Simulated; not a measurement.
# Ca on Y(0001): change of the work function

How does Ca on the hcp site change the work function of Y(0001) as the layer fills?

Method: plane-wave DFT, PBE, built-in PAW, in the first sound run; inputs show where later runs differ.

This is a report of a sequence of runs, with most program output left out.

**1. Starting point**

The cell holds 4 atoms: 4 Y. Cell: a = 3.650 Å, b = 3.650 Å, c = 26.601 Å, α = 90.0°, β = 90.0°, γ = 60.0°. Vacuum lies along c.

Coordinates:

```xyz
4
Lattice="3.6500 0.0000 0.0000 1.8250 3.1610 0.0000 0.0000 0.0000 26.6012" Properties=species:S:1:pos:R:3
Y     3.6500    2.1073    9.0000
Y     0.0000    0.0000   11.8671
Y     3.6500    2.1073   14.7341
Y     0.0000    0.0000   17.6012
```

**2. The clean slab**

The bare slab comes first, as the zero from which every change is counted. The two lowest layers are held at bulk places and the upper ones relax. The dipole correction removes the false field that a one-sided slab makes across the periodic vacuum, so each face gets a flat vacuum level of its own.

input.yaml

```yaml
crystal:
  lattice:
    - [3.65, 0.0, 0.0]
    - [1.825, 3.1609927238, 0.0]
    - [0.0, 0.0, 26.601225]
  atoms:
    - { symbol: "Y", position: [0.6666666667, 0.6666666667, 0.3383302837] }
    - { symbol: "Y", position: [0.0, 0.0, 0.4461100946] }
    - { symbol: "Y", position: [0.6666666667, 0.6666666667, 0.5538899054] }
    - { symbol: "Y", position: [0.0, 0.0, 0.6616697163] }
kpoints:
  mp_grid: { grid: [10, 10, 1] }
hamiltonian:
  xc: pbe
scf:
  occupations: { method: fermi_dirac, width: 0.1 }
  convergence: { dr2_threshold: 1.0e-08 }
efield:
  axis: 3
  dipole_correction: true
  ramp_position: 0.97
  ramp_width: 0.06
relax:
  f_tol: 0.02
  max_steps: 60
  constraints: [{ sites: [0, 1] }]
output:
  write_potential: true
  write_density: true
  volumetric_format: npy
```

Command:

```sh
$ dft run input.yaml --threads 8 --pin off --max-ram 12288MiB --backend cpu --events-out ev --progress --plain --runs-dir out
```

The job ended after 16 s (8 threads of Arm Neoverse N1, shared host; peak memory 0.76 GiB).

Relaxation path:

```tsv
step	energy less that of the first step (eV)	largest force component (eV/Å)
1	0.0000	0.2102
2	-0.0093	0.0053
```

The run keeps the 6 symmetry operations that it works with, so distortions that break them were not tested.

The atoms that moved most (Å):

```tsv
atom	dx	dy	dz	length
Y4	0.000	0.000	-0.070	0.070
Y3	0.000	0.000	0.027	0.027
```

The relaxed structure:

```
Y
1.0
     3.65000    0.00000    0.00000
     1.82500    3.16099    0.00000
     0.00000    0.00000   26.60122
Y
4
Cartesian
  3.6500 2.1073 9.0000
  0.0000 0.0000 11.8671
  3.6500 2.1073 14.7607
  0.0000 0.0000 17.5317
```

Numbers from this step:

```yaml
energy_at_zero_smearing: -15393.2256 eV
work_function_upper_face: 3.352 eV
dipole_along_the_normal: 8.53e-4 e·Å
```

Running mean over 2.867 Å of the planar mean; the ramp of the sawtooth is left out. Electron's electrostatic potential energy less the Fermi level against z:

```tsv
z (Å)	electron's electrostatic potential energy less the Fermi level (eV)
3.5	3.36
4.0	3.36
4.5	3.35
5.0	3.32
5.5	3.23
6.0	3.02
6.5	2.49
7.0	1.14
7.5	-1.41
8.0	-4.09
8.5	-5.53
9.0	-5.84
9.5	-5.73
10.0	-5.57
10.5	-5.48
11.0	-5.44
11.5	-5.46
12.0	-5.48
12.5	-5.47
13.0	-5.41
13.5	-5.39
14.0	-5.42
14.5	-5.45
15.0	-5.50
15.5	-5.70
16.0	-5.94
16.5	-5.97
17.0	-5.87
17.5	-5.85
18.0	-5.57
18.5	-4.21
19.0	-1.60
19.5	1.01
20.0	2.42
20.5	2.98
21.0	3.21
21.5	3.30
22.0	3.33
22.5	3.35
23.0	3.35
```

The relaxation took 2 steps and lowered the energy by 0.0093 eV; the largest force on the free atoms ends at 0.0053 eV/Å.

The work function of the upper face is 3.35 eV.

**3. Adsorbate added, k-mesh 4×4×1, coverage 0.111 ML**

System of this step: Ca/Y(0001). The cell holds 37 atoms: 36 Y and 1 Ca. Its edges and angles: a = 10.950 Å, b = 10.950 Å, c = 29.745 Å, α = 90.0°, β = 90.0°, γ = 60.0°. Vacuum lies along c.

The clean slab as it ended is repeated in the plane and the adsorbate is set on one face; the cell's size fixes the coverage, and the k-mesh shrinks with it to keep the sampling density about even. Adsorbate and upper layers relax, since the dipole depends on the height.

input.yaml

```yaml
crystal:
  lattice:
    - [10.95, 0.0, 0.0]
    - [5.475, 9.4829781714, 0.0]
    - [0.0, 0.0, 29.7453839657]
  atoms:
    - { symbol: "Y", position: [0.2222222222, 0.2222222222, 0.3025679551] }
    - { symbol: "Y", position: [0.0, 0.0, 0.3989551795] }
    - { symbol: "Y", position: [0.2222222222, 0.2222222222, 0.4962338179] }
    - { symbol: "Y", position: [0.0, 0.0, 0.589392024] }
    - { symbol: "Y", position: [0.2222222222, 0.5555555556, 0.3025679551] }
    - { symbol: "Y", position: [0.0, 0.3333333333, 0.3989551795] }
    - { symbol: "Y", position: [0.2222222222, 0.5555555556, 0.4962338179] }
    - { symbol: "Y", position: [0.0, 0.3333333333, 0.589392024] }
    - { symbol: "Y", position: [0.2222222222, 0.8888888889, 0.3025679551] }
    - { symbol: "Y", position: [0.0, 0.6666666667, 0.3989551795] }
    - { symbol: "Y", position: [0.2222222222, 0.8888888889, 0.4962338179] }
    - { symbol: "Y", position: [0.0, 0.6666666667, 0.589392024] }
    - { symbol: "Y", position: [0.5555555556, 0.2222222222, 0.3025679551] }
    - { symbol: "Y", position: [0.3333333333, 0.0, 0.3989551795] }
    - { symbol: "Y", position: [0.5555555556, 0.2222222222, 0.4962338179] }
    - { symbol: "Y", position: [0.3333333333, 0.0, 0.589392024] }
    - { symbol: "Y", position: [0.5555555556, 0.5555555556, 0.3025679551] }
    - { symbol: "Y", position: [0.3333333333, 0.3333333333, 0.3989551795] }
    - { symbol: "Y", position: [0.5555555556, 0.5555555556, 0.4962338179] }
    - { symbol: "Y", position: [0.3333333333, 0.3333333333, 0.589392024] }
    - { symbol: "Y", position: [0.5555555556, 0.8888888889, 0.3025679551] }
    - { symbol: "Y", position: [0.3333333333, 0.6666666667, 0.3989551795] }
    - { symbol: "Y", position: [0.5555555556, 0.8888888889, 0.4962338179] }
    - { symbol: "Y", position: [0.3333333333, 0.6666666667, 0.589392024] }
    - { symbol: "Y", position: [0.8888888889, 0.2222222222, 0.3025679551] }
    - { symbol: "Y", position: [0.6666666667, 0.0, 0.3989551795] }
    - { symbol: "Y", position: [0.8888888889, 0.2222222222, 0.4962338179] }
    - { symbol: "Y", position: [0.6666666667, 0.0, 0.589392024] }
    - { symbol: "Y", position: [0.8888888889, 0.5555555556, 0.3025679551] }
    - { symbol: "Y", position: [0.6666666667, 0.3333333333, 0.3989551795] }
    - { symbol: "Y", position: [0.8888888889, 0.5555555556, 0.4962338179] }
    - { symbol: "Y", position: [0.6666666667, 0.3333333333, 0.589392024] }
    - { symbol: "Y", position: [0.8888888889, 0.8888888889, 0.3025679551] }
    - { symbol: "Y", position: [0.6666666667, 0.6666666667, 0.3989551795] }
    - { symbol: "Y", position: [0.8888888889, 0.8888888889, 0.4962338179] }
    - { symbol: "Y", position: [0.6666666667, 0.6666666667, 0.589392024] }
    - { symbol: Ca, position: [0.2222222222, 0.2222222222, 0.6974320449] }
kpoints:
  mp_grid: { grid: [4, 4, 1] }
hamiltonian:
  xc: pbe
scf:
  occupations: { method: fermi_dirac, width: 0.1 }
  convergence: { dr2_threshold: 1.0e-08 }
efield:
  axis: 3
  dipole_correction: true
  ramp_position: 0.97
  ramp_width: 0.06
relax:
  f_tol: 0.02
  max_steps: 60
  constraints:
    - { sites: [0, 1, 4, 5, 8, 9, 12, 13, 16, 17, 20, 21, 24, 25, 28, 29, 32, 33] }
output:
  bader: true
  write_potential: true
  write_density: true
  volumetric_format: npy
```

Wall time 19 min (8 threads); peak memory 9.6 GiB; 1.7 h of CPU time.

Relaxation path:

```tsv
step	energy less that of the first step (eV)	largest force component (eV/Å)
1	0.0000	0.5331
2	-0.0983	0.4308
3	-0.1512	0.0836
4	-0.1572	0.0333
5	-0.1570	0.0383
6	-0.1581	0.0022
```

Relaxation step 5 was tried and not accepted.

The run keeps the 6 symmetry operations that it works with, so distortions that break them were not tested.

The atoms that moved most (Å):

```tsv
atom	dx	dy	dz	length
Ca37	0.000	0.000	-0.413	0.413
Y12	0.000	-0.078	0.103	0.129
Y4	0.068	0.039	0.103	0.129
Y28	-0.068	0.039	0.103	0.129
Y8	0.022	-0.013	-0.113	0.116
Y16	0.000	0.026	-0.113	0.116
Y20	-0.022	-0.013	-0.113	0.116
Y3	0.000	0.000	-0.091	0.091
```

Final coordinates:

```xyz
37
Lattice="10.9500 0.0000 0.0000 5.4750 9.4830 0.0000 0.0000 0.0000 29.7454" Properties=species:S:1:pos:R:3
Y     3.6500    2.1073    9.0000
Y     0.0000    0.0000   11.8671
Y     3.6500    2.1073   14.6694
Y     0.0679    0.0392   17.6347
Y     5.4750    5.2683    9.0000
Y     1.8250    3.1610   11.8671
Y     5.4702    5.2902   14.7508
Y     1.8472    3.1482   17.4187
Y     7.3000    8.4293    9.0000
Y     3.6500    6.3220   11.8671
Y     7.2787    8.4225   14.7508
Y     3.6500    6.2436   17.6347
Y     7.3000    2.1073    9.0000
Y     3.6500    0.0000   11.8671
Y     7.3166    2.0923   14.7508
Y     3.6500    0.0257   17.4187
Y     9.1250    5.2683    9.0000
Y     5.4750    3.1610   11.8671
Y     9.1250    5.2683   14.8027
Y     5.4528    3.1482   17.4187
Y    10.9500    8.4293    9.0000
Y     7.3000    6.3220   11.8671
Y    10.9713    8.4225   14.7508
Y     7.2777    6.3349   17.5583
Y    10.9500    2.1073    9.0000
Y     7.3000    0.0000   11.8671
Y    10.9334    2.0923   14.7508
Y     7.2321    0.0392   17.6347
Y    12.7750    5.2683    9.0000
Y     9.1250    3.1610   11.8671
Y    12.7798    5.2902   14.7508
Y     9.1250    3.1353   17.5583
Y    14.6000    8.4293    9.0000
Y    10.9500    6.3220   11.8671
Y    14.6000    8.4293   14.8330
Y    10.9723    6.3349   17.5583
Ca    3.6500    2.1073   20.3321
```

This step gave:

* energy at zero smearing: -140355.9875 eV
* work function, upper face: 2.954 eV
* work function, lower face: 3.363 eV
* dipole along the normal: 0.2347 e·Å
* step between the vacuum levels: -0.4090 eV

Running mean over 2.867 Å of the planar mean; the ramp of the sawtooth is left out. Electron's electrostatic potential energy less the Fermi level against z:

```tsv
z (Å)	electron's electrostatic potential energy less the Fermi level (eV)
4	3.36
5	3.31
6	3.02
7	1.15
8	-4.08
9	-5.83
10	-5.57
11	-5.45
12	-5.48
13	-5.43
14	-5.44
15	-5.51
16	-5.89
17	-5.80
18	-5.50
19	-1.94
20	1.64
21	2.26
22	2.67
23	2.90
24	2.95
25	2.95
26	2.95
```

The relaxation took 6 steps and lowered the energy by 0.16 eV; the largest force on the free atoms ends at 0.0022 eV/Å.

The covered face has 2.95 eV, -0.40 eV against the clean one; the bare back face has moved by -0.00 eV, a measure of how thin the slab is.

**4. Adsorbate added, k-mesh 5×5×1, coverage 0.25 ML**

System of this step: Ca/Y(0001). The cell holds 17 atoms: 16 Y and 1 Ca. Cell: a = 7.300 Å, b = 7.300 Å, c = 29.745 Å, α = 90.0°, β = 90.0°, γ = 60.0°. Vacuum lies along c.

Another coverage, to see how the dipoles act on each other as their distance changes.

input.yaml

```yaml
crystal:
  lattice:
    - [7.3, 0.0, 0.0]
    - [3.65, 6.3219854476, 0.0]
    - [0.0, 0.0, 29.7453839657]
  atoms:
    - { symbol: "Y", position: [0.3333333333, 0.3333333333, 0.3025679551] }
    - { symbol: "Y", position: [0.0, 0.0, 0.3989551795] }
    - { symbol: "Y", position: [0.3333333333, 0.3333333333, 0.4962338179] }
    - { symbol: "Y", position: [0.0, 0.0, 0.589392024] }
    - { symbol: "Y", position: [0.3333333333, 0.8333333333, 0.3025679551] }
    - { symbol: "Y", position: [0.0, 0.5, 0.3989551795] }
    - { symbol: "Y", position: [0.3333333333, 0.8333333333, 0.4962338179] }
    - { symbol: "Y", position: [0.0, 0.5, 0.589392024] }
    - { symbol: "Y", position: [0.8333333333, 0.3333333333, 0.3025679551] }
    - { symbol: "Y", position: [0.5, 0.0, 0.3989551795] }
    - { symbol: "Y", position: [0.8333333333, 0.3333333333, 0.4962338179] }
    - { symbol: "Y", position: [0.5, 0.0, 0.589392024] }
    - { symbol: "Y", position: [0.8333333333, 0.8333333333, 0.3025679551] }
    - { symbol: "Y", position: [0.5, 0.5, 0.3989551795] }
    - { symbol: "Y", position: [0.8333333333, 0.8333333333, 0.4962338179] }
    - { symbol: "Y", position: [0.5, 0.5, 0.589392024] }
    - { symbol: Ca, position: [0.3333333333, 0.3333333333, 0.6974320449] }
kpoints:
  mp_grid: { grid: [5, 5, 1] }
hamiltonian:
  xc: pbe
scf:
  occupations: { method: fermi_dirac, width: 0.1 }
  convergence: { dr2_threshold: 1.0e-08 }
efield:
  axis: 3
  dipole_correction: true
  ramp_position: 0.97
  ramp_width: 0.06
relax:
  f_tol: 0.02
  max_steps: 60
  constraints: [{ sites: [0, 1, 4, 5, 8, 9, 12, 13] }]
output:
  bader: true
  dos: { projected: true, e_range: [-8, 4] }
  write_potential: true
  write_density: true
  volumetric_format: npy
  elf: true
```

Wall time 4 min (8 threads); peak memory 3.8 GiB.

The steps of the relaxation:

```tsv
step	energy less that of the first step (eV)	largest force component (eV/Å)
1	0.0000	0.5287
2	-0.0891	0.4197
3	-0.1376	0.0926
4	-0.1420	0.0479
5	-0.1421	0.0427
6	-0.1429	0.0044
```

The run keeps the 6 symmetry operations that it works with, so distortions that break them were not tested.

The atoms that moved most (Å):

```tsv
atom	dx	dy	dz	length
Ca17	0.000	0.000	-0.333	0.333
Y4	0.000	0.000	0.238	0.238
Y8	0.037	-0.021	-0.051	0.067
Y16	-0.037	-0.021	-0.051	0.067
Y12	0.000	0.042	-0.051	0.067
Y3	0.000	0.000	-0.061	0.061
Y7	-0.015	0.009	0.008	0.020
Y15	0.015	0.009	0.008	0.020
```

The relaxed structure:

```xyz
17
Lattice="7.3000 0.0000 0.0000 3.6500 6.3220 0.0000 0.0000 0.0000 29.7454" Properties=species:S:1:pos:R:3
Y     3.6500    2.1073    9.0000
Y     0.0000    0.0000   11.8671
Y     3.6500    2.1073   14.6993
Y     0.0000    0.0000   17.7701
Y     5.4750    5.2683    9.0000
Y     1.8250    3.1610   11.8671
Y     5.4597    5.2772   14.7689
Y     1.8617    3.1398   17.4805
Y     7.3000    2.1073    9.0000
Y     3.6500    0.0000   11.8671
Y     7.3000    2.0896   14.7689
Y     3.6500    0.0424   17.4805
Y     9.1250    5.2683    9.0000
Y     5.4750    3.1610   11.8671
Y     9.1403    5.2772   14.7689
Y     5.4383    3.1398   17.4805
Ca    3.6500    2.1073   20.4120
```

Numbers from this step:

- energy at zero smearing: -63389.8381 eV
- work function, upper face: 2.554 eV
- work function, lower face: 3.361 eV
- dipole along the normal: 0.2059 e·Å
- step between the vacuum levels: -0.8074 eV

The density of states has structure finer than the step of the table below, so its rows give means over 0.25 eV, whole bins alone (the curve runs from -8 to 0.75 eV). Peaks (eV: height): -0.480: 32.7, -0.210: 33.6, -0.150: 34.8, -0.030: 51.2, 0.120: 48.8, 0.270: 63.7, 0.330: 93.4.

The density of states by energy, zero at the Fermi level; means over each step:

energy (eV), density of states (states/eV a cell) and a bar:
```
    -4.50        0.0 
    -4.25        1.2 #
    -4.00        1.4 #
    -3.75        2.1 ##
    -3.50        3.6 ###
    -3.25        3.7 ###
    -3.00        3.4 ##
    -2.75        3.9 ###
    -2.50        5.7 ####
    -2.25        9.3 #######
    -2.00        5.0 ####
    -1.75       15.1 ###########
    -1.50       14.4 ##########
    -1.25       17.2 ############
    -1.00       18.4 #############
    -0.75       20.7 ###############
    -0.50       19.8 ##############
    -0.25       24.9 ##################
     0.00       31.2 ######################
     0.25       42.3 ##############################
     0.50       21.4 ###############
```

Projected DOS per atom over height of the atomic layer and energy from the Fermi level. Layers: Y4 Y4 Y4 Y4 Ca from below.

Ten even steps from '_' (0.00 states/eV) to '@' (2.68 states/eV), each cell a mean:
```
##--::--..
@@++++%%__
######%%__
----====--
--======--
--------..
::::::::..
..::::..__
........__
__________
__________
__________
__________
__________
__________
__________
__________
__________
__________
__________
__________
__________
```
Columns: height of the atomic layer (Å) from 9 to 20.4; rows upwards: energy from the Fermi level (eV) from -7.96 to 0.745.

ELF in the ca plane at fractional y = 0.331, with atoms of Y and Ca within 0.2 Å of it. It is the smooth field of the valence electrons, not physical close to the nuclei.

Ten even steps from '0' (0.00) to '9' (0.88), each cell a mean:
```
32112331246631232211134554432211000000000000
55445521599972245433344443221100000000000000
78777622896894257765544432211000000000000000
78777622896895257765554432211000000000000000
65445521699973246543344443221100000000000000
32112331257631232211134554432211000000000000
11111233111112321111124566544332110000000000
12331145422244311332125665444444421100000000
12331135422245311332125642111346654210000000
11211232111113321221135311100136776421000000
32112321256521332211244124641025898642100000
55445422699962255433452169995114899863100000
78777523886883268766651389997213899864200000
78887523886883268766651389998213899874200000
65455522699962256433552269995114899863100000
32112321257521332111244125652015898742100000
11111232111113321221135311100136876531000000
12321134322245311332125642111246654210000000
12331145422244311332125665433444432100000000
11211233111112321221124666544332210000000000
```
Columns run along c (16.0 Å, from fractional 0.37 to 0.91 of the cell), rows up along a (7.3 Å). Atoms in or near the plane, at fractional coordinates: Y at (0.49, 0.33), Y at (0.50, 0.83), Ca at (0.69, 0.33).

Valence density in the ca plane at fractional y = 0.331, with atoms of Y and Ca within 0.2 Å of it. It is the smooth field of the valence electrons, not physical close to the nuclei.

Ten steps, logarithmic in the rise over the least value, from '0' (0.0 e/Å³) to '9' (6.2 e/Å³), each cell a mean:
```
22222222345542222222111000000000000000000000
22222223578763222221110000000000000000000000
22222223688874222221110000000000000000000000
22222223688874222221110000000000000000000000
22222223578864222221110000000000000000000000
22222222356542222222111000000000000000000000
22332212223222222332211100000000000000000000
23432211122222223443211110000000000000000000
23433221122222223443211111000000000000000000
22332212223222222333211111110000000000000000
22222222355532222222221234542100000000000000
22222223578753222222222357874100000000000000
22222224788874222222222479986200000000000000
22222224788874222222222479986200000000000000
22222223578753222222222368874100000000000000
22222222356532222222221235542100000000000000
22332212223222222332211112211000000000000000
23432211222222223443211111000000000000000000
23433211122222223443211110000000000000000000
23332211222222222332211100000000000000000000
```
Columns run along c (16.0 Å, from fractional 0.37 to 0.91 of the cell), rows up along a (7.3 Å). Atoms in or near the plane, at fractional coordinates: Y at (0.49, 0.33), Y at (0.50, 0.83), Ca at (0.69, 0.33).

Electrostatic potential energy in the ca plane at fractional y = 0.331, with atoms of Y and Ca within 0.2 Å of it. With pseudopotentials it is smooth inside the atoms' cores, unlike the true potential.

Values in eV, 11 rows by 16 columns, each cell a mean:
```
  2   2   1 -23 -17   2   1   3   5   6   5   5   5   5   5   5
  4   4  -2 -42 -35   2   4   4   5   6   5   5   5   5   5   5
  3   3   0 -33 -26   2   3   4   5   6   5   5   5   5   5   5
 -1  -1   3  -4  -2   2  -3   1   5   5   5   5   5   5   5   5
 -5  -5   3   3   3   1  -8  -1   4   3   3   4   5   5   5   5
 -1  -1   2  -8  -3   2  -3   1   1  -7  -1   3   4   5   5   5
  4   3  -2 -39 -26   2   3   3  -7 -39 -12   2   4   5   5   5
  4   4  -4 -43 -31   2   4   4 -10 -45 -16   2   4   5   5   5
  1   1   1 -18 -10   2   0   2  -1 -16  -4   3   4   5   5   5
 -4  -4   3   1   2   1  -7  -1   3   1   2   4   5   5   5   5
 -3  -3   3   1   1   2  -6   0   5   5   4   5   5   5   5   5
```
Columns run along c (16.0 Å, from fractional 0.37 to 0.91 of the cell; values clipped at the 3rd and 97th percentile), rows up along a (7.3 Å). Atoms in or near the plane, at fractional coordinates: Y at (0.49, 0.33), Y at (0.50, 0.83), Ca at (0.69, 0.33).

The relaxation took 6 steps and lowered the energy by 0.14 eV; the largest force on the free atoms ends at 0.0044 eV/Å.

By hand: a sheet of dipoles makes a step −p/(ε₀A) in the electron's potential. With e/ε₀ = 180.95 V·Å, p = 0.2059 e·Å and A = 46.15 Å², that is −180.95 × (0.2059) / 46.15 = -0.807 eV, and the two vacuum levels of the run differ by -0.807 eV.

The covered face has 2.55 eV, -0.80 eV against the clean one; the bare back face has moved by -0.00 eV, a measure of how thin the slab is.

[end of part 1 of 2]

[Logs are printed without paths, hosts, clocks, repeated set-up lines and the standing remarks that a program may print on its own settings, such as how far it seeks lower states.]

[Hosts, paths, dates, database ids (printed as entryN), source tags and the programs' standing remarks are cut or masked in the printed files.]

[Maps of the electrostatic potential energy from the program leave out the sawtooth potential of an applied field or a dipole correction, so their vacuum need not be flat; planar profiles and work functions include it.]

[The density of states shown here was stored with 400 of the rows of the run's finer table, so its peaks can read low, often by over a quarter, or be missed, and its means over a window can be off by a tenth or more.]
